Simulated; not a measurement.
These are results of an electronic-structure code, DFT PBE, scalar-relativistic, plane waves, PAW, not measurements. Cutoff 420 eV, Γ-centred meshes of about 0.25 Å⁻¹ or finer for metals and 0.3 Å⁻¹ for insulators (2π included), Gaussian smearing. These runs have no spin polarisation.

All energies are static (0 K, no zero-point motion).

Two forms of CoSi3 were relaxed alike.

A.

Space group Im-3 (No. 204). a = 8.032 Å, b = 8.032 Å, c = 8.032 Å, α = 90.00°, β = 90.00°, γ = 90.00°
```
atom  site  symmetry       x       y       z
  Co    8c      .-3. 0.2500  0.7500  0.2500
  Si   24g       m.. 0.1535  0.0000  0.3167
```

B.

Space group P4_2/mnm (No. 136). a = 5.761 Å, b = 5.761 Å, c = 6.888 Å, α = 90.00°, β = 90.00°, γ = 90.00°
```tsv
atom	site	symmetry	x	y	z
Co	4f	m.2m	0.1628	0.8372	0.5000
Si	4c	2/m..	0.5000	0.0000	0.5000
Si	8j	..m	0.3511	0.6489	0.7566
```

Question: Which form is favoured at zero pressure, and by what margin per atom?

Answer: B is lower, by 10 meV/atom. A has space group Im-3 (No. 204), 16.2 Å³/atom and no gap on its mesh; B has space group P4_2/mnm (No. 136), 14.3 Å³/atom and no gap. Counting Si atoms around Co (those within 1.25 times the shortest such distance or 1.15 times the sum of covalent radii, 1.27 where that leaves under three), A has Co 6 and B has Co 8. A and B both hold Si–Si pairs. The denser one is the lower, and pressure would at first widen the difference. Even the lower one lies +0.12 eV/atom against the reference forms of the elements (uncorrected), so neither is stable at this level. In A, Co is surrounded by 6 Si at 2.22 Å; Si has 2 Co at 2.22 Å and 1 Si at 2.47 Å. In B, around Co lie 2 Si at 2.16 Å, 6 Si at 2.34–2.46 Å and 1 Co at 2.65 Å; Si on a site of symmetry 2/m has 2 Co at 2.16 Å; around Si on a site of symmetry m lie 3 Co at 2.34–2.46 Å and 1 Si at 2.43 Å. Both come from trial cells of a structure search, whose lowest cell (C222_1, 13.7 Å³/atom) lies 262 meV/atom below the lower of the two.

For metals, differences of a few meV/atom aren't resolved. Trial moments fell under 0.15 μB along the way in Im-3 and P4_2/mnm; another start might hold them. Cells relaxed within their symmetry can be saddle points. Some types were kept out of the candidates beforehand, so the set may lack a known form.

Cost: 5 of the runs behind this (PBE cell relaxation; inputs of 8 to 16 atoms) took 91 s to 5.2 min of wall time each (median 4.3 min), on one thread of AMD EPYC 7R43 (Zen 3). Launch command: `dft run input.yaml --threads 1 --pin off --max-ram 2560MiB --backend cpu --events-out ev --progress --plain --runs-dir out`. The hosts were shared with other jobs. The program was a development build.
